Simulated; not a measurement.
What settings do to one calculation: (110) superlattice of 1 and 1 atomic planes of zincblende InP and GaAs, in-plane a of GaAs, 4 atoms

unnamed code (PAW, plane waves), atoms fixed. The base input:

```yaml
crystal:
  lattice:
    - [2.830000, -2.830000, 0.000000]
    - [0.000000, 0.000000, 5.660000]
    - [-2.925379, -2.925379, 0.000000]
  atoms:
    - { symbol: In, position: [0.998875, 0.982208, 0.005173] }
    - { symbol: As, position: [0.011939, 0.265942, 0.508816] }
    - { symbol: Ga, position: [0.453018, 0.505872, 0.506980] }
    - { symbol: P, position: [0.510108, 0.764235, 0.025911] }
kpoints:
  mp_grid: { grid: [4, 3, 4] }
hamiltonian:
  xc: pbesol
scf:
  occupations: { method: fermi_dirac, width: 0.01 }
output:
  forces: true
  eigenvalues: true
  stress: true
  populations: true
```

Command:

```sh
dft run in.yaml --threads 7 --pin off --max-ram 13300MiB --runs-dir r --events-out ev --progress --plain
```

It converged in 7 iterations and 1.4 s of wall time on 7 threads of a Neoverse-V2 processor, on a host shared with other runs; peak host memory 0.62 GiB; largest force component 2.82 eV/Å, pressure 4.73 GPa. The cutoff was the default, 420 eV. The base isn't a converged reference: it has few k points, and its atoms are unrelaxed. Each run below changes the keys shown and caps the iterations.

```tsv
run	changed	ending	iterations	free energy less the base (meV per atom)	rms change of forces (eV/Å)	change of pressure (GPa)	wall time (s, shared host)
1	ecutwfc 480 eV, max_iter 100	converged	7	-0.8	0.000	0.00	1.3 CPU
2	max_iter 9, ecutrho_ratio 8, ecutwfc 480 eV	converged	7	-0.8	0.000	0.00	1.4 CPU
3	dispersion d3bjatm, initial_magnetization 8, max_iter 90	converged	17	other zero	0.001	-1.84	4.2 CPU
4	ecutrho_ratio 2, max_iter 50	converged	7	-4.0	0.001	0.18	0.9 CPU
5	n_extra_bands 4, max_iter 50, k points the single k point (½, ½, ½)	converged	9	-2406.7	0.516	-18.48	0.4 CPU
6	mixing algorithm msr1, xc lda, accuracy low, max_iter 60	converged	7	other zero	0.091	-2.00	1.1 CPU
```

«Other zero»: another functional, charge or dispersion term moves the zero of energy, so the difference says nothing of accuracy.

Task: Which changes leave the result alone, and which of the same physical model moves the forces most?

Result: The forces move by under 0.002 eV/Å in runs 1, 2, 4. Run 5 (n_extra_bands 4, max_iter 50, k points the single k point (½, ½, ½)) moves them most among the runs with the same functional, charge and dispersion term, by 0.516 eV/Å.
